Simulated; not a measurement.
Theory: DFT PBE, scalar-relativistic, plane waves, PAW. All cells share a 420 eV cutoff and Γ-centred k meshes spaced at most about 0.3 Å⁻¹ (about 0.25 or finer for metals, 2π included). No spin polarisation.

Each guess is relaxed in cell and atoms at zero pressure, on a coarse mesh first where it starts far from rest and then on a converged one. The steps can't lower the symmetry of the start, but it can rise. Energies are static (0 K, no zero-point motion).

Two unrelaxed guesses for HfGe₃W₂:

A.

Space group P4/mmm (No. 123). a = 3.802 Å, b = 3.802 Å, c = 8.636 Å, α = 90.00°, β = 90.00°, γ = 90.00°
| atom | site | symmetry | x | y | z |
| --- | --- | --- | --- | --- | --- |
| Hf | 1d | 4/mmm | 0.5000 | 0.5000 | 0.5000 |
| Ge | 1a | 4/mmm | 0.0000 | 0.0000 | 0.0000 |
| Ge | 2h | 4mm | 0.5000 | 0.5000 | 0.8833 |
| W | 2f | mmm. | 0.0000 | 0.5000 | 0.0000 |

B.

Space group Cmmm (No. 65). a = 5.754 Å, b = 9.369 Å, c = 4.319 Å, α = 90.00°, β = 90.00°, γ = 90.00°
```json
{"atom": "Hf", "site": "2b", "symmetry": "mmm", "x": "0.5000", "y": "0.0000", "z": "0.0000"}
{"atom": "Ge", "site": "4i", "symmetry": "m2m", "x": "0.5000", "y": "0.3441", "z": "0.0000"}
{"atom": "Ge", "site": "2d", "symmetry": "mmm", "x": "0.0000", "y": "0.0000", "z": "0.5000"}
{"atom": "W", "site": "4f", "symmetry": "..2/m", "x": "0.2500", "y": "0.2500", "z": "0.5000"}
```

**Question.** Where do they end, and which end is lower?

**Answer.** B ends lower, by 1.18 eV/atom. A: P4/mmm at 20.8 Å³/atom → P4/mmm at 29.5 Å³/atom; B: Cmmm at 19.4 Å³/atom → Cmmm at 17.6 Å³/atom. Counting Ge atoms around Hf and W (those within 1.25 times the shortest such distance or 1.15 times the sum of covalent radii, 1.27 where that leaves under three; a plus sign parts nearer from farther groups), the end of A has Hf 2, W 2+4 and the end of B has Hf 6+4, W 6. End of A. Conventional cell: a = 4.728 Å, c = 7.923 Å. Hf is surrounded by 2 Ge at 2.63 Å; Ge on a site of symmetry 4/mmm is surrounded by 4 W at 2.36 Å; W is surrounded by 2 Ge at 2.36 Å and 4 Ge at 2.71 Å; 1 more site not described. End of B. Conventional cell: a = 5.253 Å, b = 9.114 Å, c = 4.423 Å. Hf is surrounded by 6 Ge at 2.99–3.06 Å, 4 Ge at 3.43 Å and 8 W at 3.44 Å; Ge on a site of symmetry m2m has 4 W at 2.67 Å, 2 Ge at 2.71 Å, 3 Ge at 2.99–3.14 Å and 3 Hf at 2.99–3.06 Å; W has 2 W at 2.63 Å, 6 Ge at 2.63–2.67 Å and 4 Hf at 3.44 Å; 1 more site not described.

Ends held by symmetry can be saddle points. Even the lowest of the cells shown lies +0.24 eV/atom against the elements. These runs have no spin–orbit coupling, which can matter for Hf and W.

Some structure types and database cells were kept out of the candidates from the start, so a known form may be missing.
